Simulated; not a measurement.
# AgI (zincblende): gap against strain (uniaxial along z, other directions held)

Zincblende AgI, relaxed with r2SCAN in a PAW code, then strained (uniaxial along z, other directions held; changes of length per length, axes as in the cell below) with the atoms relaxed again within the symmetry that is left. The symmetry is F-43m (No. 216, cubic); conventional cell a = 6.577 Å, 35.57 Å³ an atom. Ag is surrounded by 4 I at 2.85 Å; I is surrounded by 4 Ag at 2.85 Å. Spin-unpolarised throughout; all numbers are computed.

```
Ag I
1.0
     0.00000    3.28857    3.28857
     3.28857    0.00000    3.28857
     3.28857    3.28857    0.00000
Ag I
1 1
Cartesian
  0.0000 0.0000 0.0000
  1.6443 1.6443 1.6443
```

Gaps are the least over each mesh (PBE 6×6×6, r2SCAN 6×6×6, HSE06 4×4×4 when unstrained) and the special points, which keep their unstrained names; stress is the change from the unstrained cell, compression positive.

```tsv
strain (%)	gap, PBE (eV)	gap, r2SCAN (eV)	gap, HSE06 (eV)	edges, HSE06	stress along the strain, r2SCAN (GPa)	energy rise, r2SCAN (meV/atom)
0.0	1.341	1.823	2.506	Γ	0.00	0.0
+3.36	1.325	1.806	2.492	Γ	-1.04	4.0
+4.0	1.322	1.804	2.490	Γ	-1.22	5.6
+5.68	1.314	1.796	2.482	Γ	-1.69	11.0
+5.94	1.312	1.795	2.481	Γ	-1.76	12.0
```

Spin-orbit coupling is left out, which matters wherever the heavy atoms make up the band edges.

The meshes of the hybrids are coarse, so their gaps aren't converged to the digits shown.

Wall times with 2 atoms in the input: PBE single point (5 runs), 1.7 to 9.1 s each; r2SCAN single point (5 runs), 4 to 17 s each; HSE06 single point (5 runs), 22 s to 2.6 min each. They ran on 2 to 4 threads of Arm Neoverse N1 (where recorded). Each time covers all that its run computed. Some hosts were shared with other jobs. The program was a development build.
